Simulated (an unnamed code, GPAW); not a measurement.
**Geometry or basis: what sets the conductance of an Al chain with a Zn atom bridging one bond**

Aim: the conductance of an Al chain with a Zn atom bridging one bond after relaxation, and whether geometry, basis or functional moves it most.

Program: GPAW 26.7.0 and the unnamed code. Level of theory: unnamed-code plane waves; relaxation of the junction with the lead ends held, in the first sound run; inputs show where later runs differ. Results are calculated unless marked as measured.

Report form: the programs' logs are mostly left out.

## (1) Set-up

The cell holds 15 atoms: 14 Al and 1 Zn. Cell: a = 9.000 Å, b = 9.000 Å, c = 33.800 Å, α = 90.0°, β = 90.0°, γ = 90.0°. Regions: left lead, 7 atoms (7 Al); channel, 1 atom (1 Zn); right lead, 7 atoms (7 Al). Vacuum lies along a and b. The structure is stacked along c, and the current runs across the ab planes.

## (2) Relaxation

Transmission follows bond lengths closely, so the atoms between the held lead ends are relaxed first, from a slightly shaken start that lets symmetry break.

input.yaml reads:

```yaml
crystal:
  lattice:
    - [9.0, 0.0, 0.0]
    - [0.0, 9.0, 0.0]
    - [0.0, 0.0, 33.8]
  atoms:
    - { symbol: Al, position: [0.5, 0.5, 0.0355029586] }
    - { symbol: Al, position: [0.5, 0.5, 0.1065088757] }
    - { symbol: Al, position: [0.5, 0.5, 0.1775147929] }
    - { symbol: Al, position: [0.5, 0.5, 0.2485207101] }
    - { symbol: Al, position: [0.5, 0.5, 0.3195266272] }
    - { symbol: Al, position: [0.4952304233, 0.4968781743, 0.3908821938] }
    - { symbol: Al, position: [0.4982530446, 0.501752054, 0.462255021] }
    - { symbol: Zn, position: [0.7319882157, 0.5033902126, 0.4994713178] }
    - { symbol: Al, position: [0.5069802833, 0.5024289631, 0.5379831455] }
    - { symbol: Al, position: [0.500671626, 0.5007165931, 0.6097599273] }
    - { symbol: Al, position: [0.5, 0.5, 0.6804733728] }
    - { symbol: Al, position: [0.5, 0.5, 0.7514792899] }
    - { symbol: Al, position: [0.5, 0.5, 0.8224852071] }
    - { symbol: Al, position: [0.5, 0.5, 0.8934911243] }
    - { symbol: Al, position: [0.5, 0.5, 0.9644970414] }
kpoints:
  mp_grid: { grid: [1, 1, 3] }
hamiltonian:
  xc: pbe
scf:
  occupations: { method: fermi_dirac, width: 0.1 }
relax:
  f_tol: 0.03
  max_steps: 80
  constraints: [{ sites: [0, 1, 2, 3, 4, 10, 11, 12, 13, 14] }]
```

Command:

```sh
> dft run input.yaml --threads 4 --pin off --max-ram 8192MiB --backend cpu --events-out ev --progress --plain --runs-dir out
```

The job ended after 82 s (4 threads of Intel Xeon Platinum 8375C at 2.90GHz (Ice Lake), shared host; peak memory 2 GiB; 5.1 min of CPU time).

The steps of the relaxation:

```tsv
step	energy less that of the first step (eV)	largest force component (eV/Å)
1	0.0000	0.9106
2	-0.1240	0.4443
3	-0.1702	0.1139
4	-0.2081	0.1098
5	-0.2849	0.1846
6	-0.3894	0.1082
7	-0.4276	0.1091
8	-0.4625	0.1219
9	-0.4952	0.0467
10	-0.5128	0.0533
11	-0.5280	0.0996
12	-0.5545	0.1496
13	-0.5914	0.1732
14	-0.6321	0.1273
15	-0.6701	0.0815
16	-0.6858	0.0667
17	-0.6881	0.0287
18	-0.6881	0.0287
19	-0.6897	0.0124
```

The atoms that moved most (Å):

```tsv
atom	dx	dy	dz	length
Zn8	-0.719	-0.080	-1.273	1.464
Al7	-0.950	0.797	0.002	1.240
Al9	-0.094	-0.258	-0.311	0.415
Al10	-0.047	0.325	-0.172	0.370
Al6	-0.054	-0.226	0.172	0.289
```

The relaxed structure:

```cif
data_structure
_symmetry_space_group_name_H-M 'P 1'
_symmetry_Int_Tables_number 1
_cell_length_a 9.0000
_cell_length_b 9.0000
_cell_length_c 33.8000
_cell_angle_alpha 90.000
_cell_angle_beta 90.000
_cell_angle_gamma 90.000
_cell_volume 2737.80
loop_
_atom_site_label
_atom_site_type_symbol
_atom_site_fract_x
_atom_site_fract_y
_atom_site_fract_z
_atom_site_occupancy
Al1 Al 0.50000 0.50000 0.03550 1
Al2 Al 0.50000 0.50000 0.10651 1
Al3 Al 0.50000 0.50000 0.17751 1
Al4 Al 0.50000 0.50000 0.24852 1
Al5 Al 0.50000 0.50000 0.31953 1
Al6 Al 0.48923 0.47175 0.39598 1
Al7 Al 0.39273 0.59035 0.46232 1
Zn8 Zn 0.65214 0.49448 0.46181 1
Al9 Al 0.49657 0.47373 0.52878 1
Al10 Al 0.49542 0.53681 0.60468 1
Al11 Al 0.50000 0.50000 0.68047 1
Al12 Al 0.50000 0.50000 0.75148 1
Al13 Al 0.50000 0.50000 0.82249 1
Al14 Al 0.50000 0.50000 0.89349 1
Al15 Al 0.50000 0.50000 0.96450 1
```

Numbers from this step:

```
free energy         : -10817.7731 eV
smearing term TS    : 0.6327 eV
symmetry operations : 1
```

The relaxation lowered the energy of the cell by 0.690 eV.

## (3) Plane waves, PBE

A plane-wave run comes first: its basis does not favour the atoms, so it serves as the reference for the orbital bases.

This step: unnamed-code plane waves; Landauer transmission by layers, zero bias (unnamed code).

input.yaml reads:

```yaml
crystal:
  lattice:
    - [9.0, 0.0, 0.0]
    - [0.0, 9.0, 0.0]
    - [0.0, 0.0, 33.8]
  atoms:
    - { symbol: Al, position: [0.5, 0.5, 0.0355029586] }
    - { symbol: Al, position: [0.5, 0.5, 0.1065088757] }
    - { symbol: Al, position: [0.5, 0.5, 0.1775147929] }
    - { symbol: Al, position: [0.5, 0.5, 0.2485207101] }
    - { symbol: Al, position: [0.5, 0.5, 0.3195266272] }
    - { symbol: Al, position: [0.4892286151, 0.4717468238, 0.3959791196] }
    - { symbol: Al, position: [0.3927256619, 0.5903515621, 0.4623175673] }
    - { symbol: Zn, position: [0.6521427177, 0.4944782894, 0.4618064766] }
    - { symbol: Al, position: [0.4965734901, 0.4737281062, 0.5287802458] }
    - { symbol: Al, position: [0.4954167535, 0.5368136626, 0.6046804478] }
    - { symbol: Al, position: [0.5, 0.5, 0.6804733728] }
    - { symbol: Al, position: [0.5, 0.5, 0.7514792899] }
    - { symbol: Al, position: [0.5, 0.5, 0.8224852071] }
    - { symbol: Al, position: [0.5, 0.5, 0.8934911243] }
    - { symbol: Al, position: [0.5, 0.5, 0.9644970414] }
kpoints:
  mp_grid: { grid: [1, 1, 3] }
hamiltonian:
  xc: pbe
scf:
  occupations: { method: fermi_dirac, width: 0.1 }
output:
  transmission:
    leads: [[0, 1]]
    e_range: [-2, 2]
    de: 0.025
    kmesh: [1, 1]
    reduced_basis: true
  write_potential: true
  write_density: true
  volumetric_format: npy
```

It took 43 s on 4 threads; peak memory 2 GiB.

Numbers from this step:

```
free energy                                             : -10817.7728 eV
lead level                                              : 0 eV from the Fermi level
transmission at the Fermi level (one spin)              : 1.571
open channels of the lead at the Fermi level (one spin) : 2
step of the potential along the lead                    : 10.7 meV
offset of the lead                                      : 0 Å
filling of the lead less its bulk value, in size        : 18.9 meV
conductance                                             : 1.565 G₀
```

One spin. Transmission, zone mean against energy, zero at the Fermi level:

```tsv
energy (eV)	transmission, zone mean
-2.000	0.822
-1.800	0.753
-1.600	0.685
-1.400	0.587
-1.200	0
-1.000	0
-0.800	0
-0.600	0
-0.400	0.0339
-0.200	1.33
0.000	1.57
0.200	1.62
0.250	1.63
0.400	1.61
0.600	1.46
0.750	1.69
0.800	1.67
1.000	2.18
1.200	2.48
1.400	2.62
1.600	2.72
1.800	2.79
2.000	2.80
```

One spin. Open channels, zone mean against energy, zero at the Fermi level:

```tsv
energy (eV)	open channels, zone mean
-2.000	1
-1.900	1
-1.800	1
-1.700	1
-1.600	1
-1.500	1
-1.400	1
-1.300	1
-1.200	0
-1.100	0
-1.000	0
-0.900	0
-0.800	0
-0.700	0
-0.600	0
-0.500	0
-0.400	2
-0.300	2
-0.200	2
-0.100	2
0.000	2
0.100	2
0.200	2
0.300	2
0.400	2
0.500	2
0.600	2
0.700	2
0.800	2
0.900	2
1.000	3
1.100	3
1.200	3
1.300	3
1.400	3
1.500	3
1.600	3
1.700	3
1.800	3
1.900	3
2.000	3
```

Crystal 0, spin -, k parallel (0, 0); distinct values, listed up to 1.5 1/Å. Table of Im kz of the slowest decaying states by energy, zero at the Fermi level:

```tsv
energy (eV)	decay 1 (Å⁻¹)	decay 2 (Å⁻¹)	decay 3 (Å⁻¹)	decay 4 (Å⁻¹)
-2.0000	0.671	0.671	1.15	1.26
-1.7500	0.616	0.616	1.12	1.24
-1.5000	0.556	0.556	1.09	1.21
-1.2500	0.0158	0.489	0.489	1.06
-1.0000	0.0806	0.410	0.411	1.03
-0.7500	0.104	0.313	0.314	0.998
-0.5000	0.117	0.167	0.167	0.965
-0.2500	0.121	0.930	1.06	1.15
0.0000	0.119	0.894	1.03	1.12
0.2500	0.110	0.857	1.00	1.09
0.5000	0.0924	0.818	0.967	1.06
0.7500	0.0608	0.776	0.932	1.03
1.0000	0.733	0.896	0.994	1.08
1.2500	0.686	0.859	0.961	1.05
1.5000	0.636	0.819	0.926	1.02
1.7500	0.582	0.778	0.889	0.985
2.0000	0.522	0.735	0.852	0.950
```

Crystal 0, spin -, k parallel (0, 0). Re kz of states that move upwards against energy, zero at the Fermi level:

```tsv
energy (eV)	channel 1 (Å⁻¹)	channel 2 (Å⁻¹)	channel 3 (Å⁻¹)
-2.000	1.13	-	-
-1.900	1.15	-	-
-1.800	1.17	-	-
-1.700	1.18	-	-
-1.600	1.20	-	-
-1.500	1.22	-	-
-1.400	1.24	-	-
-1.300	1.27	-	-
-1.200	-	-	-
-1.100	-	-	-
-1.000	-	-	-
-0.900	-	-	-
-0.800	-	-	-
-0.700	-	-	-
-0.600	-	-	-
-0.500	-	-	-
-0.400	0.0118	0.0190	-
-0.300	0.168	0.169	-
-0.200	0.238	0.238	-
-0.100	0.291	0.291	-
0.000	0.336	0.336	-
0.100	0.375	0.376	-
0.200	0.411	0.411	-
0.300	0.444	0.444	-
0.400	0.475	0.475	-
0.500	0.503	0.504	-
0.600	0.531	0.531	-
0.700	0.557	0.557	-
0.800	0.581	0.582	-
0.900	0.605	0.605	-
1.000	-1.26	0.628	0.628
1.100	-1.24	0.650	0.650
1.200	-1.22	0.671	0.671
1.300	-1.20	0.692	0.692
1.400	-1.19	0.712	0.712
1.500	-1.17	0.732	0.732
1.600	-1.16	0.751	0.751
1.700	-1.15	0.769	0.769
1.800	-1.13	0.787	0.787
1.900	-1.12	0.805	0.805
2.000	-1.11	0.822	0.822
```

The electrostatic potential energy of an electron (with the applied field's), less the Fermi level, planar mean oscillates, so the rows of the table below give means over windows of 2.39 Å about each position, cut where the curve ends. Its maxima inside the range that stand out by 2 % of the span (Å: eV): 2.4: 3.83, 4.8: 3.83, 7.2: 3.83, 9.6: 3.75, 12.1: 3.71, 14.4: 3.27, 16.9: 3.29, 19.2: 3.67, 21.7: 3.72, 24.2: 3.79, 26.6: 3.83, 29.0: 3.82, 31.4: 3.83. Its minima: 1.3: 3.03, 3.7: 3.02, 6.1: 3.03, 8.4: 3.01, 10.8: 2.87, 13.4: 2.84, 15.6: 1.28, 17.9: 2.84, 20.4: 2.79, 23.0: 2.93, 25.4: 3.03, 27.7: 3.03, 30.1: 3.03, 32.5: 3.03.

The electrostatic potential energy of an electron (with the applied field's), less the Fermi level, planar mean by z; means over each step:

```tsv
z (Å)	electrostatic potential energy of an electron (with the applied field's), less the Fermi level, planar mean (eV)
1.20	3.37
3.58	3.37
5.97	3.37
8.36	3.35
10.75	3.22
13.14	3.16
15.53	2.22
17.92	3.12
20.31	3.15
22.70	3.27
25.09	3.35
27.48	3.37
29.87	3.37
32.26	3.37
```

Valence density, planar mean against z:

```tsv
z (Å)	valence density, planar mean (e/Å³)
0	0.0176
2	0.0170
4	0.0141
6	0.0127
8	0.0143
10	0.0170
12	0.0149
14	0.0203
16	0.0823
18	0.0139
20	0.0140
22	0.0155
24	0.0175
26	0.0158
28	0.0130
30	0.0130
32	0.0158
```

T at the Fermi level is 1.57 of 2 open channels a spin.

## (4) Double-zeta polarised basis

Localised orbitals split the wire into layers that couple to their neighbours alone, which is what the Green's function method needs; double zeta with polarisation is the usual level for numbers.

This step: GPAW LCAO, PAW setups; Landauer transmission from Green's functions with principal layers (ASE), zero bias (GPAW 26.7.0).

run.py reads:

```python
import json
import numpy as np
from ase import Atoms
from ase.transport.calculators import TransportCalculator
from gpaw import GPAW, FermiDirac
from gpaw.lcao.tools import get_lcao_hamiltonian
from scipy.linalg import eigh

# The junction with lead layers at both ends, along the third cell vector
device = Atoms(
    ['Al', 'Al', 'Al', 'Al', 'Al', 'Al', 'Al', 'Zn', 'Al', 'Al', 'Al', 'Al', 'Al', 'Al', 'Al'],
    positions=[
        [4.50000, 4.50000, 1.20000],
        [4.50000, 4.50000, 3.60000],
        [4.50000, 4.50000, 6.00000],
        [4.50000, 4.50000, 8.40000],
        [4.50000, 4.50000, 10.80000],
        [4.40306, 4.24572, 13.38409],
        [3.53453, 5.31316, 15.62633],
        [5.86928, 4.45030, 15.60906],
        [4.46916, 4.26355, 17.87277],
        [4.45875, 4.83132, 20.43820],
        [4.50000, 4.50000, 23.00000],
        [4.50000, 4.50000, 25.40000],
        [4.50000, 4.50000, 27.80000],
        [4.50000, 4.50000, 30.20000],
        [4.50000, 4.50000, 32.60000]],
    cell=[[9.0, 0.0, 0.0], [0.0, 9.0, 0.0], [0.0, 0.0, 33.8]],
    pbc=True)

# One principal layer of the lead: the first 4 atoms of the device
lead = Atoms(
    ['Al', 'Al', 'Al', 'Al'],
    positions=[
        [4.50000, 4.50000, 1.20000],
        [4.50000, 4.50000, 3.60000],
        [4.50000, 4.50000, 6.00000],
        [4.50000, 4.50000, 8.40000]],
    cell=[[9.0, 0.0, 0.0], [0.0, 9.0, 0.0], [0.0, 0.0, 9.6]],
    pbc=True)

settings = dict(mode='lcao', basis='dzp', xc='PBE', h=0.2,
                occupations=FermiDirac(0.1), maxiter=250,
                mixer=dict(beta=0.1, nmaxold=8, weight=100.0),
                convergence=dict(density=0.0001))
energies = np.arange(-2, 2 + 1e-9, 0.025)
eta = 0.0001
n1, n2 = 1, 1
# k and -k transmit alike, so half of the mesh across the current serves
mesh = [(i, j) for i in range(n1) for j in range(n2) if (i, j) <= (-i % n1, -j % n2)]
weights = np.array([1 if (i, j) == (-i % n1, -j % n2) else 2 for i, j in mesh]) / (n1 * n2)

# [... helper functions left out ...]
fermi_lead = ground_state(lead, (1, 1, 12), 'lead.txt')
fermi_device = ground_state(device, (1, 1, 3), 'device.txt')
# [... loop over the mesh left out, but for ...]
        # Shift the lead onto the potential of the device's first layer
        shift = ((H[:, 0, 0] - H0[:, 0, 0]) / S0[0, 0]).real.mean()
# [...]
kT = 8.617333e-5 * 300
bias = [0.1, 0.2, 0.5, 1.0, 1.5, 2.0]
# [... integrals and printing left out ...]
```

Command:

```sh
> OMP_NUM_THREADS=1 OPENBLAS_NUM_THREADS=1 python run.py
```

Numbers from this step:

```yaml
conductance: 1.544 G₀
thermopower: -3.257 μV/K
largest_coupling_past_the_next_principal_layer: 1.49e-15 eV
largest_misfit_of_the_first_principal_layer: 0.03598 eV
shift_that_aligns_the_lead: 0.001937 eV
basis_functions_of_the_junction: 203
basis_functions_of_a_principal_layer: 52
transmission_at_the_fermi_level_one_spin: 1.550
```

One spin. Table of transmission, zone mean by energy, zero at the Fermi level:

```tsv
energy (eV)	transmission, zone mean
-2.000	0.815
-1.900	0.780
-1.800	0.745
-1.700	0.709
-1.600	0.669
-1.500	0.619
-1.400	0.524
-1.300	0.0704
-1.200	1.1e-7
-1.100	3.5e-9
-1.000	6.8e-10
-0.900	3.0e-10
-0.800	3.8e-10
-0.700	3.5e-10
-0.600	8.7e-12
-0.500	2.0e-11
-0.400	1.4e-6
-0.300	1.07
-0.200	1.31
-0.100	1.46
0.000	1.55
0.100	1.59
0.200	1.61
0.275	1.61
0.300	1.61
0.400	1.61
0.500	1.58
0.600	1.29
0.700	1.66
0.775	1.69
0.800	1.68
0.900	1.27
1.000	2.11
1.100	2.33
1.200	2.45
1.300	2.54
1.400	2.60
1.500	2.66
1.600	2.70
1.700	2.74
1.800	2.78
1.900	2.81
2.000	2.81
```

Crossings of the lead's bands, unfolded to its shortest repeat. Open channels, zone mean against energy, zero at the Fermi level:

```tsv
energy (eV)	open channels, zone mean
-2.000	1
-1.900	1
-1.800	1
-1.700	1
-1.600	1
-1.500	1
-1.400	1
-1.300	1
-1.200	0
-1.100	0
-1.000	0
-0.900	0
-0.800	0
-0.700	0
-0.600	0
-0.500	0
-0.400	0
-0.300	2
-0.200	2
-0.100	2
0.000	2
0.100	2
0.200	2
0.300	2
0.400	2
0.500	2
0.600	2
0.700	2
0.800	2
0.900	2
1.000	3
1.100	3
1.200	3
1.300	3
1.400	3
1.500	3
1.600	3
1.700	3
1.800	3
1.900	3
2.000	3
```

Not self-consistent under bias; the bias window is split evenly. Table of current through one cell, from the zero-bias transmission by bias:

```tsv
bias (V)	current through one cell, from the zero-bias transmission (μA)
0.100	11.9
0.200	23.8
0.500	57.9
1.000	98.4
1.500	127
2.000	159
```

The transmission of the three most open eigenchannels by energy, zero at the Fermi level:

```tsv
energy (eV)	channel 1	channel 2	channel 3
-2.000	0.815	5.0e-12	0
-1.800	0.745	4.8e-12	0
-1.600	0.669	4.6e-12	0
-1.400	0.524	4.4e-12	0
-1.200	1.1e-7	4.3e-12	0
-1.000	6.8e-10	4.2e-12	0
-0.800	3.8e-10	4.2e-12	0
-0.600	4.3e-12	4.3e-12	0
-0.400	1.2e-6	1.5e-7	8.6e-12
-0.200	0.963	0.346	5.8e-12
0.000	0.909	0.641	6.3e-12
0.200	0.885	0.724	1.1e-11
0.400	0.880	0.726	3.8e-11
0.600	0.839	0.449	1.0e-9
0.800	0.888	0.796	1.3e-8
1.000	0.962	0.706	0.445
1.200	0.977	0.777	0.695
1.400	0.988	0.837	0.779
1.600	0.984	0.905	0.815
1.800	0.970	0.950	0.859
2.000	0.967	0.955	0.893
```

At the Fermi level T is 1.55 against 1.57 in plane waves. Couplings past the next layer reach 1.5e-15 eV, small enough to drop; the matrix elements of the cell's first layer differ from the bulk lead's by up to 0.036 eV. That layer keeps its own values in the calculation, and only beyond it is the lead taken as perfect. The Fermi levels of lead and junction count from different zeros of potential, one for each periodic cell; with both set to zero, the small remaining shift is what aligns them. By hand: G = 1.544 × 77.48 μS = 120 μS, a resistance of 8.36 kΩ; at 0.1 V a linear junction would pass 12.0 μA, and the integral over the bias window gives 11.9 μA. Mott's formula, S = -(π²/3)(k_B²T/e) d ln T/dE, has the prefactor 7.33 μV/K·eV at 300 K; T = 1.532 at -0.025 eV and 1.565 at 0.025 eV give a slope of 0.425 per eV and S = -3.12 μV/K, beside -3.26 μV/K from the thermal integral, which interpolates the same grid.

## (5) Single-zeta polarised basis

One radial function a shell plus polarisation makes the matrices smaller; the question is what that costs.

run.py, as its differences from that of step 4:

```diff
@@ -41,3 +41,3 @@
 
-settings = dict(mode='lcao', basis='dzp', xc='PBE', h=0.2,
+settings = dict(mode='lcao', basis='szp(dzp)', xc='PBE', h=0.2,
                 occupations=FermiDirac(0.1), maxiter=250,
```

This step gave:

```yaml
conductance: 1.528 G₀
thermopower: -3.289 μV/K
largest_coupling_past_the_next_principal_layer: 1.29e-15 eV
largest_misfit_of_the_first_principal_layer: 0.03599 eV
shift_that_aligns_the_lead: 0.004774 eV
basis_functions_of_the_junction: 138
basis_functions_of_a_principal_layer: 36
transmission_at_the_fermi_level_one_spin: 1.535
```

One spin. Table of transmission, zone mean by energy, zero at the Fermi level:

```tsv
energy (eV)	transmission, zone mean
-2.000	0.812
-1.800	0.742
-1.600	0.652
-1.400	0.203
-1.200	4.6e-9
-1.000	2.5e-10
-0.800	2.1e-10
-0.600	8.8e-12
-0.400	1.7e-9
-0.200	1.28
0.000	1.53
0.200	1.59
0.400	1.60
0.600	1.57
0.700	1.65
0.800	1.56
1.000	2.31
1.200	2.51
1.400	2.63
1.600	2.71
1.800	2.77
2.000	2.81
```

The conductance, 1.53 G₀, lies 1.1 % below that of the dzp run.

## (6) Minimal basis

The minimal basis is the cheapest rung: no second zeta and no polarisation.

run.py, as its differences from that of step 5:

```diff
@@ -41,3 +41,3 @@
 
-settings = dict(mode='lcao', basis='szp(dzp)', xc='PBE', h=0.2,
+settings = dict(mode='lcao', basis='sz(dzp)', xc='PBE', h=0.2,
                 occupations=FermiDirac(0.1), maxiter=250,
```

This step gave:

* conductance: 1.489 G₀
* thermopower: -3.074 μV/K
* largest coupling past the next principal layer: 1.12e-15 eV
* largest misfit of the first principal layer: 0.05372 eV
* shift that aligns the lead: 0.008469 eV
* basis functions of the junction: 65
* basis functions of a principal layer: 16
* transmission at the Fermi level (one spin): 1.495

One spin. Table of transmission, zone mean by energy, zero at the Fermi level:

energy (eV), transmission, zone mean and a bar:
```
   -2.000       0.60 ######
   -1.900       0.50 #####
   -1.800       0.31 ###
   -1.700       0.00 
   -1.600       0.00 
   -1.500       0.00 
   -1.400       0.00 
   -1.300       0.00 
   -1.200       0.00 
   -1.100       0.00 
   -1.000       0.00 
   -0.900       0.00 
   -0.800       0.00 
   -0.700       0.00 
   -0.600       0.00 
   -0.500       0.00 
   -0.400       0.48 #####
   -0.300       1.13 ############
   -0.200       1.27 ##############
   -0.100       1.41 ###############
    0.000       1.50 ################
    0.100       1.53 ################
    0.200       1.55 #################
    0.300       1.56 #################
    0.400       1.57 #################
    0.500       1.58 #################
    0.600       1.46 ################
    0.700       2.07 ######################
    0.800       1.71 ##################
    0.900       1.91 #####################
    1.000       2.23 ########################
    1.100       2.38 ##########################
    1.200       2.48 ###########################
    1.300       2.55 ###########################
    1.400       2.60 ############################
    1.500       2.65 ############################
    1.600       2.69 #############################
    1.700       2.72 #############################
    1.800       2.75 #############################
    1.900       2.77 ##############################
    2.000       2.80 ##############################
```

The conductance, 1.49 G₀, lies 3.6 % below that of the dzp run.

(Part 1 of 2 ends here.)

[Logs are printed without paths, hosts, clocks, repeated set-up lines and the standing remarks that a program may print on its own settings, such as how far it seeks lower states.]

[Hosts, paths, dates, database ids (printed as entryN), source tags and the programs' standing remarks are cut or masked in the printed files.]
